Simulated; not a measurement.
Input

```yaml
crystal:
  lattice:
    - [-1.8584046764, 1.8584046764, 1.8584046764]
    - [1.8584046764, -1.8584046764, 1.8584046764]
    - [1.8584046764, 1.8584046764, -1.8584046764]
  atoms:
    - { symbol: Sc, position: [0.0, 0.0, 0.0] }
hamiltonian:
  xc: revpbe
  pseudopotentials:
    kind: paw
    paw:
      Sc: "pseudopotentials/Sc.paw"
basis:
  ecutwfc: 420
  fft_grid_basis: typed
kpoints:
  mp_grid: { grid: [20, 20, 20], shift: [0, 0, 0] }
magnetization:
  spin_polarized: false
scf:
  occupations: { method: fermi_dirac, width: 0.1 }
```

and its output:

```
Engine: dft, aarch64-unknown-linux-gnu
Pseudopotentials: kind: paw
Pseudopotential: Sc, paw, valence charge 11, recommended cutoff 420 eV (normal) 
Functional definition: revPBE
  parameter kappa = 1.245
  parameter beta = 0.06672455060314922
  exchange = pbe_x(kappa = kappa, mu = beta*pi^2/3)
  correlation = pbe_c(beta = beta)
Crystal: 1 atoms, lattice volume = 25.673 Å³
Basis set: ecut = 420 eV, 531 PW (Γ)
Bands: 10, of which v1, the nominal top of the filled ones, is band 6 counted from 1 (5 counted from 0)
Symmetry: 48 space group operations
Space group: Im-3m (ITA 229), of the structure as read, at distance tolerance 3.0e-5 Å
k-points: 256 of 8000
Non-local potential: Sc, projectors of the file, l = 0: 3, l = 1: 2, l = 2: 3, l = 3: 1
PAW form: soft (Blöchl's): semilocal exchange-correlation on the pseudo side does not see the compensation charge
PAW frozen core: Sc, regenerated for the run's functional, and the local potential with it (the file was generated under x = pbe(κ = 0.804, μ = 0.2195149727645171), c = pbe(β = 0.06672455060314922))
PAW one-centre angular grid: Sc, 590 points (default); XC on 64 Gauss nodes
Initial density: superposition of atomic densities (neutral atoms: chi_scale 0, normalization atom), corrected by the library's trained network
Initial wavefunctions: pseudopotential atomic-orbital guess
Functional: x = revpbe(κ = 1.245, μ = 0.2195149727645171), c = pbe(β = 0.06672455060314922)
SCF iter   1: F=—  HF=-2138.860210 eV  |F-HF|=—  |Δ(HF+E_count)|=         —  Δρ=2.10e-3  dr2=9.52e-4  ethr=1.77e-3  ⟨swp⟩=4.1  Hψ=13177  notcnv=0
SCF iter   2: F=—  HF=-2138.860021 eV  |F-HF|=—  |Δ(HF+E_count)|=   1.89e-4  Δρ=1.06e-3  dr2=1.39e-4  ethr=8.66e-6  ⟨swp⟩=1.4  Hψ=4913  notcnv=0
SCF iter   3: F=—  HF=-2138.860138 eV  |F-HF|=—  |Δ(HF+E_count)|=   1.17e-4  Δρ=3.27e-4  dr2=2.00e-5  ethr=1.26e-6  ⟨swp⟩=2.6  Hψ=3979  notcnv=0
SCF iter   4: F=—  HF=-2138.860148 eV  |F-HF|=—  |Δ(HF+E_count)|=   9.28e-6  Δρ=3.96e-5  dr2=2.90e-7  ethr=1.82e-7  ⟨swp⟩=2.7  Hψ=4147  notcnv=0
SCF iter   5: F=—  HF=-2138.860148 eV  |F-HF|=—  |Δ(HF+E_count)|=   8.53e-8  Δρ=2.89e-5  dr2=3.13e-7  ethr=2.64e-9  ⟨swp⟩=2.1  Hψ=3757  notcnv=0
SCF iter   6: F=-2138.860148 eV  HF=-2138.860148 eV  |F-HF|=7.57e-10  |Δ(HF+E_count)|=   9.88e-8  Δρ=1.78e-6  dr2=1.12e-9  ethr=9.09e-10  ⟨swp⟩=1.0  Hψ=7150  notcnv=0
SCF 1 converged in 6 iterations: F = -2138.860148 eV  dr2 = 1.12e-9
SCF converged after 6 iterations
Free energy (F): -2138.860148 eV
Harris-Foulkes:  -2138.860148 eV  (|F-HF|=7.57e-10)
Internal energy: -2138.778848 eV  (E = F + TS)
E sigma→0 (E₀):  -2138.819498 eV
Entropy (-TS):   -0.081299 eV (-81.299 meV/atom)
Fermi energy:    8.983917 eV
--- Per-component energies (eV) ---
  E_band       = -174.578842
  E_kinetic    = 259.639784
  E_local      = -858.124224  (includes V_loc(G=0)·N_el)
  E_nonlocal   = 82.210220
  E_hartree    = 292.787458
  E_xc         = -104.048612
  E_vxc        = -128.439450  (∫ρ·V_xc dr)
  E_paw        = -958.210005  (= ΣΔE_a)
  E_vpaw       = -115.441172  (= ΣTr[D̂ρ^β])
  E_aug_tail   = 0.000008  (compensation charges beyond the density's cutoff)
  E_ewald      = -852.995627
  E_core_change = -0.037851  (= ΣΔE_core)
  E_smearing   = -0.081299  (= −TS)
  E_closure    = 0.000000  (closes the sum)
  Σ components = -2138.860148   (vs F -2138.860148, Δ=0.00e0)
```

Cost: the run behind this took 1.4 s (wall time) on 2 threads of Arm Neoverse V2. The host was shared, and the program was a development build.
